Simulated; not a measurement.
Theory: DFT PBE, scalar-relativistic, plane waves, PAW. Settings: cutoff 420 eV, Γ-centred meshes spaced at most about 0.3 Å⁻¹, and about 0.25 Å⁻¹ or finer for metals (2π included), Gaussian smearing. No spin polarisation.

The zero of energy is the elements' standard structures at the same level; no fitted shifts are applied.

These are static total energies at zero pressure. Only the structures computed here compete, so a lower one can exist.

A search for Si4Ru gave 10 distinct relaxed structures. Coordination counts Si atoms around Ru (those within 1.25 times the shortest such distance or 1.15 times the sum of covalent radii). Cells relaxed within their symmetry can be saddle points.

Problem. What is the best candidate for Si4Ru?

Solution. The one with space group P4/mmm (No. 123), reached from: a relaxed cell, shaken at random and relaxed again. It has a = 5.293 Å, c = 2.788 Å, 15.6 Å³/atom, no gap on the mesh. Si has 2 Si at 2.40 Å, 2 Ru at 2.48 Å and 4 Si at 2.79–2.90 Å; Ru is surrounded by 8 Si at 2.48 Å and 2 Ru at 2.79 Å. Its energy over the elements is −0.20 eV/atom. It lies below the elements, which doesn't yet make it stable against other compounds or structures. An observed structure of this formula, if there is one, may be missing.

```cif
data_structure
_symmetry_space_group_name_H-M 'P4/mmm'
_symmetry_Int_Tables_number 123
_cell_length_a 5.2931
_cell_length_b 5.2931
_cell_length_c 2.7884
_cell_angle_alpha 90.000
_cell_angle_beta 90.000
_cell_angle_gamma 90.000
_cell_volume 78.12
loop_
_atom_site_label
_atom_site_type_symbol
_atom_site_symmetry_multiplicity
_atom_site_Wyckoff_symbol
_atom_site_fract_x
_atom_site_fract_y
_atom_site_fract_z
_atom_site_occupancy
Si1 Si 4 k 0.22638 0.77362 0.50000 1
Ru1 Ru 1 c 0.50000 0.50000 0.00000 1
```

Problem. How much higher is the Im-3m structure with 16.7 Å³/atom and coordination Ru 8 (reached from: CrGa4 type (Im-3m))?

Solution. 0.48 eV/atom. It has no gap on its mesh.

Problem. How much higher is the I4_1/amd structure with 15.6 Å³/atom and coordination Ru 8 (reached from: Eu4Ir type (I4_1/amd))?

Solution. 142 meV/atom. It has no gap on its mesh. It holds Si–Si units of three or more atoms (shortest 2.50 Å).
